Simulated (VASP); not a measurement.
# Bi₂Te₃: binding between layers

Bi₂Te₃, R-3m (no. 166), 5 atoms in the cell. PBEsol with D3; PAW potentials Bi_d, Te (PBE set).

## Input

INCAR:
```
ALGO = Normal ; EDIFF = 1E-6
ENCUT = 520 ; GGA = PS
GGA_COMPAT = False ; ISIF = 2
ISMEAR = 0 ; IVDW = 11
KPAR = 4 ; LASPH = True
LCHARG = False ; LREAL = False
LWAVE = False ; NELM = 150
PREC = Accurate ; SIGMA = 0.02
```

KPOINTS:
```
k-points
0
Gamma
  5 5 5
```

POSCAR.step1:
```
Bi2Te3
1.0
    2.1930000000      1.2661291403      9.7156666667
   -2.1930000000      1.2661291403      9.7156666667
    0.0000000000     -2.5322582807      9.7156666667
Bi Te
2 3
Direct
    0.5969122040      0.5969122040      0.5969122040
    0.4030877960      0.4030877960      0.4030877960
    0.7962355820      0.7962355820      0.7962355820
    0.2037644180      0.2037644180      0.2037644180
    0.0000000000      0.0000000000      0.0000000000
```

POSCAR.step2:
```
Bi2Te3
1.0
    2.1930000000      1.2661291403      9.8656666667
   -2.1930000000      1.2661291403      9.8656666667
    0.0000000000     -2.5322582807      9.8656666667
Bi Te
2 3
Direct
    0.5979727680      0.5979727680      0.5979727680
    0.4020272320      0.4020272320      0.4020272320
    0.7942655840      0.7942655840      0.7942655840
    0.2057344160      0.2057344160      0.2057344160
    0.0000000000      0.0000000000      0.0000000000
```

POSCAR.step3:
```
Bi2Te3
1.0
    2.1930000000      1.2661291403     10.0156666667
   -2.1930000000      1.2661291403     10.0156666667
    0.0000000000     -2.5322582807     10.0156666667
Bi Te
2 3
Direct
    0.5990015640      0.5990015640      0.5990015640
    0.4009984360      0.4009984360      0.4009984360
    0.7923545940      0.7923545940      0.7923545940
    0.2076454060      0.2076454060      0.2076454060
    0.0000000000      0.0000000000      0.0000000000
```

POSCAR.step4:
```
Bi2Te3
1.0
    2.1930000000      1.2661291403     10.1656666667
   -2.1930000000      1.2661291403     10.1656666667
    0.0000000000     -2.5322582807     10.1656666667
Bi Te
2 3
Direct
    0.6000000000      0.6000000000      0.6000000000
    0.4000000000      0.4000000000      0.4000000000
    0.7905000000      0.7905000000      0.7905000000
    0.2095000000      0.2095000000      0.2095000000
    0.0000000000      0.0000000000      0.0000000000
```

POSCAR.step5:
```
Bi2Te3
1.0
    2.1930000000      1.2661291403     10.3156666667
   -2.1930000000      1.2661291403     10.3156666667
    0.0000000000     -2.5322582807     10.3156666667
Bi Te
2 3
Direct
    0.6009693990      0.6009693990      0.6009693990
    0.3990306010      0.3990306010      0.3990306010
    0.7886993410      0.7886993410      0.7886993410
    0.2113006590      0.2113006590      0.2113006590
    0.0000000000      0.0000000000      0.0000000000
```

POSCAR.step6:
```
Bi2Te3
1.0
    2.1930000000      1.2661291403     10.4656666667
   -2.1930000000      1.2661291403     10.4656666667
    0.0000000000     -2.5322582807     10.4656666667
Bi Te
2 3
Direct
    0.6019110110      0.6019110110      0.6019110110
    0.3980889890      0.3980889890      0.3980889890
    0.7869502980      0.7869502980      0.7869502980
    0.2130497020      0.2130497020      0.2130497020
    0.0000000000      0.0000000000      0.0000000000
```

POSCAR.step7:
```
Bi2Te3
1.0
    2.1930000000      1.2661291403     10.6656666667
   -2.1930000000      1.2661291403     10.6656666667
    0.0000000000     -2.5322582807     10.6656666667
Bi Te
2 3
Direct
    0.6031252930      0.6031252930      0.6031252930
    0.3968747070      0.3968747070      0.3968747070
    0.7846947680      0.7846947680      0.7846947680
    0.2153052320      0.2153052320      0.2153052320
    0.0000000000      0.0000000000      0.0000000000
```

POSCAR.step8:
```
Bi2Te3
1.0
    2.1930000000      1.2661291403     10.9656666667
   -2.1930000000      1.2661291403     10.9656666667
    0.0000000000     -2.5322582807     10.9656666667
Bi Te
2 3
Direct
    0.6048636650      0.6048636650      0.6048636650
    0.3951363350      0.3951363350      0.3951363350
    0.7814657420      0.7814657420      0.7814657420
    0.2185342580      0.2185342580      0.2185342580
    0.0000000000      0.0000000000      0.0000000000
```

POSCAR.step9:
```
Bi2Te3
1.0
    2.1930000000      1.2661291403     11.3656666667
   -2.1930000000      1.2661291403     11.3656666667
    0.0000000000     -2.5322582807     11.3656666667
Bi Te
2 3
Direct
    0.6070387420      0.6070387420      0.6070387420
    0.3929612580      0.3929612580      0.3929612580
    0.7774255360      0.7774255360      0.7774255360
    0.2225744640      0.2225744640      0.2225744640
    0.0000000000      0.0000000000      0.0000000000
```

POSCAR.step10:
```
Bi2Te3
1.0
    2.1930000000      1.2661291403     13.1656666667
   -2.1930000000      1.2661291403     13.1656666667
    0.0000000000     -2.5322582807     13.1656666667
Bi Te
2 3
Direct
    0.6151910270      0.6151910270      0.6151910270
    0.3848089730      0.3848089730      0.3848089730
    0.7622826670      0.7622826670      0.7622826670
    0.2377173330      0.2377173330      0.2377173330
    0.0000000000      0.0000000000      0.0000000000
```

POSCAR.step11:
```
Bi2Te3
1.0
    2.1930000000      1.2661291403     18.1656666667
   -2.1930000000      1.2661291403     18.1656666667
    0.0000000000     -2.5322582807     18.1656666667
Bi Te
2 3
Direct
    0.6293594140      0.6293594140      0.6293594140
    0.3706405860      0.3706405860      0.3706405860
    0.7359648880      0.7359648880      0.7359648880
    0.2640351120      0.2640351120      0.2640351120
    0.0000000000      0.0000000000      0.0000000000
```

Commands (each step's output is kept before the next begins):
```
cat potpaw_PBE.64/Bi_d/POTCAR potpaw_PBE.64/Te/POTCAR > POTCAR
cp POSCAR.step1 POSCAR
mpirun -np 4 vasp_std > vasp.out
rm WAVECAR CHG
cp POSCAR.step2 POSCAR
mpirun -np 4 vasp_std > vasp.out
rm WAVECAR CHG
cp POSCAR.step3 POSCAR
mpirun -np 4 vasp_std > vasp.out
rm WAVECAR CHG
cp POSCAR.step4 POSCAR
mpirun -np 4 vasp_std > vasp.out
rm WAVECAR CHG
cp POSCAR.step5 POSCAR
mpirun -np 4 vasp_std > vasp.out
rm WAVECAR CHG
cp POSCAR.step6 POSCAR
mpirun -np 4 vasp_std > vasp.out
rm WAVECAR CHG
cp POSCAR.step7 POSCAR
mpirun -np 4 vasp_std > vasp.out
rm WAVECAR CHG
cp POSCAR.step8 POSCAR
mpirun -np 4 vasp_std > vasp.out
rm WAVECAR CHG
cp POSCAR.step9 POSCAR
mpirun -np 4 vasp_std > vasp.out
rm WAVECAR CHG
cp POSCAR.step10 POSCAR
mpirun -np 4 vasp_std > vasp.out
rm WAVECAR CHG
cp POSCAR.step11 POSCAR
mpirun -np 4 vasp_std > vasp.out
```

## Result

- Binding energy, rigid layers (meV/Å²): 31
- Best gap between layers (Å): 2.4

Rigid layers pulled apart:

| Gap (Å) | Energy (meV/Å² a gap) | Dispersion term (eV/cell) |
|---|---|---|
| 2.16 | -28.59 | -1.2608 |
| 2.31 | -30.34 | -1.2354 |
| 2.46 | -30.39 | -1.2112 |
| 2.61 | -29.42 | -1.1895 |
| 2.76 | -27.90 | -1.1710 |
| 2.91 | -26.15 | -1.1556 |
| 3.11 | -23.74 | -1.1388 |
| 3.41 | -20.20 | -1.1167 |
| 3.81 | -15.60 | -1.0814 |
| 5.61 | -4.43 | -0.9553 |
| 10.61 | 0.00 | -0.8873 |

VASP 6.6.1 took 3921 s on 4 cores (AMD EPYC 9R14 (Zen 4)), a shared host.
